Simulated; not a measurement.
This guess for Al₂GaN₃ is about to be relaxed.

```yaml
crystal:
  lattice:
    - [3.19912, 0.00000, 0.00000]
    - [-1.59956, 2.77052, 0.00000]
    - [0.00000, 0.00000, 7.79850]
  atoms:
    - { symbol: Al, position: [0.66667, 0.33333, 0.66667] }
    - { symbol: Al, position: [0.33333, 0.66667, 0.33333] }
    - { symbol: Ga, position: [0.00000, 0.00000, 0.00000] }
    - { symbol: N, position: [0.66667, 0.33333, 0.91667] }
    - { symbol: N, position: [0.33333, 0.66667, 0.58333] }
    - { symbol: N, position: [0.00000, 0.00000, 0.25000] }
```

These are results of DFT PBE, scalar-relativistic, plane waves, PAW, not measurements. Cutoff 420 eV, Gaussian smearing, Γ-centred meshes. Cell and atoms relax first on a coarse mesh, the cell is then made exact in the group found at 0.06 to 0.08 Å, and last on a converged mesh; the steps can't lower the symmetry of their start. No spin polarisation.

A guess keeps its type if space group and coordination stay and the shape of the cell changes little (axis ratios within about 15 %, angles within 6°); the volume may change.

**Question.** Does this structure survive the relaxation?

**Answer.** It keeps its type. The symmetry stays P3m1 (No. 156). The volume per atom shrinks by 4.3 %, from 11.5 to 11.0 Å³. The shortest distance goes from 1.95 Å (Al–N and Ga–N) to 1.90 Å (Al–N). The ratio c/a of the conventional cell changes by a factor of 1.00. Counting neighbours within 15 % of an atom's shortest distance, the start has Al 4, Ga 4, N 4 and the end Al 4, Ga 4, N 4.

Energies over the elements count from the elements' standard structures at the same level (N₂ as a molecule), with no fitted energy shifts.

**Question.** At what energy does it end?

**Answer.** −1.038 eV/atom.

The last run used a 12×12×4 mesh (in the run's order of axes) for its 6-atom cell and Gaussian smearing of 0.02 eV. Symmetry constrained the relaxation, so the result can be a saddle point. Another cell of the same search, in Cmc2_1, lies 20 meV/atom lower, so this cell isn't the stable form at this level.

Cost: 3 of the runs behind this (PBE cell relaxation; inputs of 6 to 12 atoms) took 15 s to 4 min of wall time each, on one thread of Arm Neoverse N1. Launch command: `dft run input.yaml --threads 1 --pin off --max-ram 2560MiB --backend cpu --events-out ev --progress --plain --runs-dir out`. The hosts were shared with other jobs. The program was a development build.
